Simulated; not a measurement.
Trial structures of CdBi3O: starts and ends

All numbers below come from an electronic-structure code, DFT PBE, scalar-relativistic, plane waves, PAW. All cells share a 420 eV cutoff and Γ-centred k meshes spaced at most about 0.3 Å⁻¹ (about 0.25 or finer for metals, 2π included). No spin polarisation in the final relaxations.

Each guess was relaxed in cell and atoms at zero pressure, within the symmetry of its start. All energies are static (0 K, no zero-point motion). Coordination counts Bi or Cd atoms around O (for each partner element, those within 1.25 times its shortest distance or 1.15 times the sum of covalent radii, where it is the nearest in units of that sum or under 1.3; the shortest distance is added where it is long for a bond).

| guess | made from | start group | V start (Å³/atom) | end group | V end (Å³/atom) | coordination at the end | gap on mesh (eV) | E over the lowest end (meV/atom) |
| --- | --- | --- | --- | --- | --- | --- | --- | --- |
| 1 | FeBiO3 type | R-3m | 22.4 | R-3m | 26.1 | O 6 from 2.6 Å | 0 | 33 |
| 2 | EuH3Pd type | Pm-3m | 20.4 | ? | ? | ? | ? | ? |
| 3 | KVF3 type | Pm-3m | 21.0 | Pm-3m (antiperovskite) | 35.6 | O 12 from 4.0 Å | 0 | 1214 |
| 4 | random cell | P4/mmm | 30.4 | P4/mmm | 28.1 | O 4 | 0 | 0 |

Guess 2 as it starts:

```xyz
5
Lattice="4.6751 0.0000 0.0000 0.0000 4.6751 0.0000 0.0000 0.0000 4.6751" Properties=species:S:1:pos:R:3 pbc="T T T"
Cd    2.3375    2.3375    2.3375
Bi    2.3375    0.0000    0.0000
Bi    0.0000    2.3375    0.0000
Bi    0.0000    0.0000    2.3375
O     0.0000    0.0000    0.0000
```

**Question.** Fill in the missing row: what does this guess relax into, and where does it rank?

**Answer.** It ends in the antiperovskite type, space group Pm-3m (No. 221), with a = 5.022 Å, 25.3 Å³/atom and no gap. It lies 59 meV/atom over the lowest end, above guess 1 and below guess 3. Counting Bi or Cd atoms around O, this end has O 6 and the lowest (guess 4) has O 4.

```yaml
crystal:
  lattice:
    - [5.02238, 0.00000, 0.00000]
    - [0.00000, 5.02238, 0.00000]
    - [0.00000, 0.00000, 5.02238]
  atoms:
    - { symbol: Cd, position: [0.50000, 0.50000, 0.50000] }
    - { symbol: Bi, position: [0.50000, 0.00000, 0.00000] }
    - { symbol: Bi, position: [0.00000, 0.50000, 0.00000] }
    - { symbol: Bi, position: [0.00000, 0.00000, 0.50000] }
    - { symbol: O, position: [0.00000, 0.00000, 0.00000] }
```

The zero of energy is the elements' standard structures at the same level (O₂ as a molecule); no fitted shifts are applied.

**Question.** Is the lowest end bound against the elements?

**Answer.** Yes: its formation energy is −0.09 eV/atom. A negative formation energy is needed for stability but isn't enough: competing phases decide.

Spin–orbit coupling, which can matter for Bi, is left out. A magnetic state wasn't ruled out in cells without spin, among them Pm-3m at 25.3 Å³/atom, Pm-3m at 35.6 Å³/atom. Cells relaxed within their symmetry can be saddle points. A lower structure may well exist outside this small set. Some candidate types were left out of the draw beforehand, so a known form may be missing.

Time and hardware: 4 of the runs behind this (PBE cell relaxation; inputs of 5 atoms) needed 57 s to 3.4 min of wall time each, on one thread of Intel Xeon at 2.7 GHz. Launch command: `dft run input.yaml --threads 1 --pin off --max-ram 2560MiB --backend cpu --events-out ev --progress --plain --runs-dir out`. The hosts were shared, and the program was a development build.
